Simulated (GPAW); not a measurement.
The system is TiSe.

```
Ti Se
1.0
     3.20359    0.00000    0.00000
     0.00000    3.20359    0.00000
     0.00000    0.00000    3.20359
Ti Se
1 1
Direct
  0.00000 0.00000 0.00000
  0.50000 0.50000 0.50000
```

The cell was built by a generator and needn't be a form met in nature.

* Program: GPAW 26.7.0
* Task: relaxation of cell and atoms
* Functional: LDA
* Potentials or basis: the program's PAW data sets (release 1.2.1) made for this functional
* Cutoff: 600 eV
* Basis: pw
* k mesh: 7 × 7 × 7
* Occupations: fermi-dirac, width 0.05 eV
* Spin: no spin polarisation

At the start: pressure -8.8 GPa; volume 16.44 Å³/atom.

**Question.** How do energy, volume and symmetry change on relaxing?

**Answer.** Over 4 steps the energy falls by 29.9 meV/atom and the volume is 15.31 Å³/atom (-6.9 %); space group Pm-3m (No. 221, to 0.05 Å).

Step by step:
```
step  energy change (eV)  largest force (eV/Å)  pressure (GPa)  volume (Å³)
   1              0.0000                0.0000           -8.79        32.88
   2             -0.0286                0.0000           -6.71        32.25
   3             -0.0590                0.0000            0.72        30.45
   4             -0.0598                0.0000           -0.05        30.61
```

Final structure:
```
Ti Se
1.0
     3.12817    0.00000    0.00000
     0.00000    3.12817    0.00000
     0.00000    0.00000    3.12817
Ti Se
1 1
Direct
  0.00000 0.00000 0.00000
  0.50000 0.50000 0.50000
```

Caveat: the real-space grid changes only in steps as the cell moves.

The LDA cell relaxation behind this (2 atoms in its input) took 12 s on one thread of AMD EPYC 9R45 (Zen 5). The host was shared with other jobs, which can slow a run.
